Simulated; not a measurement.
## A series in volume per atom on SnO2

All results are calculated (development build). Equation of state of a cubic crystal from periodic Kohn-Sham density functional theory without spin; pressure corrected for the finite basis.

Cell of the first row (space group Fm-3m, No. 225):
```
SnO2
1.0
      0.0000     2.5010     2.5010
      2.5010     0.0000     2.5010
      2.5010     2.5010     0.0000
Sn O
1 2
Direct
  0.00000 0.00000 0.00000
  0.25000 0.25000 0.25000
  0.75000 0.75000 0.75000
```

Settings of every row: formula SnO2; structure type fluorite; functional r2SCAN; spin treatment none; k mesh 12x12x12; occupation method fermi-dirac; occupation width 0.1 eV; wave cutoff 500 eV; datasets soft-1 PAW; density cutoff ratio 4.

Limits: a cubic model structure, not a phase known at ambient conditions.

| row | volume per atom (Å³) | pressure (GPa) | energy above lowest point (meV/atom) |
| --- | --- | --- | --- |
| 1 | 10.429 | 9.57 | 11.47 |
| 2 | 10.769 | ? | ? |
| 3 | 11.109 | -5.268 | 4.24 |
| 4 | 11.449 | -10.879 | 21.56 |
| 5 | 11.789 | -15.552 | 49.76 |

Question: what pressure should row 2 give?

Worked fit of pressure. Take u = (V_r/V)^(2/3) − 1 with V_r = 11.279 Å³ an atom, which is twice the finite (Eulerian) strain; such expansions in the strain, on which the Birch-Murnaghan equation of state is built, carry the rest volume and the bulk modulus. The shown rows have u = 0.05362, 0.01018, -0.00992, -0.02905. Least squares give pressure = −8.2088 + 280.309 × u + 955.41 × u² GPa; a straight line predicts inner rows, each left out in turn, worse (root mean square 0.99 against 0.034 GPa). The rows lie off it by 0.002, -0.012, 0.016, -0.006 (root mean square 0.01 GPa). The pressure vanishes at u = 0.0268, or V = 10.84 Å³ an atom, and there the bulk modulus at fixed shape and fractions is B = −V dP/dV = (2/3)(1 + u) dP/du = 227 GPa. The withheld row has u = 0.03133, so the fit gives −8.2088 + 280.309 × (0.03133) + 955.41 × (0.03133)² = 1.511 GPa.

The calculation gave 1.477 GPa. The fit lies 0.034 GPa (2.3 % of the value, 0.14 % of the column's range) above it; its largest miss of a shown row is 0.016 GPa.

The other values of row 2: energy above lowest point 0 meV/atom.
